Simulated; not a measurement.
Structure: AlBO3 on the sites of β-Ga2O3 (relaxed group Cm), at its r2SCAN minimum. The symmetry is Cm (No. 8, monoclinic); conventional cell a = 10.348 Å, b = 2.805 Å, c = 6.759 Å, β = 119.9°, 8.50 Å³ an atom. Al is surrounded by 4 O at 1.70–1.81 Å; B is surrounded by 4 O at 1.34–1.68 Å; Al is surrounded by 5 O at 1.72–1.96 Å; B is surrounded by 4 O at 1.45–1.62 Å; O is surrounded by 2 B at 1.62 Å and 1 Al at 1.81 Å; O is surrounded by 1 B at 1.47 Å and 2 Al at 1.79 Å; O is surrounded by 1 B at 1.34 Å and 1 Al at 1.72 Å; O is surrounded by 1 B at 1.45 Å and 2 Al at 1.79–1.96 Å (further sites aren't listed).

```cif
data_structure
_symmetry_space_group_name_H-M 'Cm'
_symmetry_Int_Tables_number 8
_cell_length_a 10.3479
_cell_length_b 2.8051
_cell_length_c 6.7593
_cell_angle_alpha 90.000
_cell_angle_beta 119.936
_cell_angle_gamma 90.000
_cell_volume 170.02
loop_
_atom_site_label
_atom_site_type_symbol
_atom_site_symmetry_multiplicity
_atom_site_Wyckoff_symbol
_atom_site_fract_x
_atom_site_fract_y
_atom_site_fract_z
_atom_site_occupancy
Al1 Al 2 a 0.69171 0.00000 0.19067 1
B1 B 2 a 0.31477 0.00000 0.82643 1
Al2 Al 2 a 0.00941 0.00000 0.70111 1
B2 B 2 a 0.96331 0.00000 0.23145 1
O1 O 2 a 0.05193 0.50000 0.27613 1
O2 O 2 a 0.90958 0.50000 0.72154 1
O3 O 2 a 0.16771 0.00000 0.67781 1
O4 O 2 a 0.89019 0.00000 0.36651 1
O5 O 2 a 0.36125 0.50000 0.98298 1
O6 O 2 a 0.64015 0.50000 0.02537 1
```

3 runs of a plane-wave code on this cell differ in the functional (and in the settings that go with it). Levels are in eV from each run's valence top; v1 is the last filled band, c1 the first empty one.

Run A, mean stress -1.2 GPa (compression positive):
```
point     v2     v1    c1    c2
    Γ  -0.27  -0.01  6.16  7.72
    C  -1.30  -0.72  8.16  8.68
   Y₂  -0.61  -0.08  7.30  7.79
   M₂  -0.39   0.00  7.40  7.93
```

Run B, mean stress -1.3 GPa (compression positive):
```
point     v2     v1    c1    c2
    Γ  -0.27  -0.01  6.92  8.50
    C  -1.31  -0.73  8.92  9.45
   Y₂  -0.61  -0.08  8.08  8.57
   M₂  -0.39   0.00  8.17  8.71
```

Run C, mean stress 0.0 GPa (compression positive):
```
point     v2     v1    c1    c2
    Γ  -0.19  -0.01  5.06  6.65
    C  -1.19  -0.64  7.08  7.61
   Y₂  -0.53  -0.08  6.21  6.68
   M₂  -0.30   0.00  6.28  6.83
```

Problem. Match the runs to r2SCAN, HSE06, PBE0.

Solution. A is HSE06, B is PBE0, C is r2SCAN. In order of the gap: r2SCAN 5.06, HSE06 6.16, PBE0 6.92 eV. The stress vanishes for r2SCAN, which relaxed the cell.

These are computed values for a spin-unpolarised cell that may be hypothetical; none is a measurement.

The program warns that its thresholds are loose for a hybrid's stress.

Wall time of the runs with 10 atoms in the input: PBE band structure, 12 s; r2SCAN single point, 22 s; r2SCAN relaxation, 85 s; PBE0 single point, 2.8 min; HSE06 single point, 2.9 min; PBE relaxation, 3.2 min. They ran on 4 threads of Arm Neoverse V2. Launch command: `dft run input.yaml --threads 4 --pin off --max-ram 6451MiB --backend cpu --events-out ev --progress --plain --runs-dir out`. Each time covers all that its run computed. The hosts were shared, so the times are rough. The program was a development build.
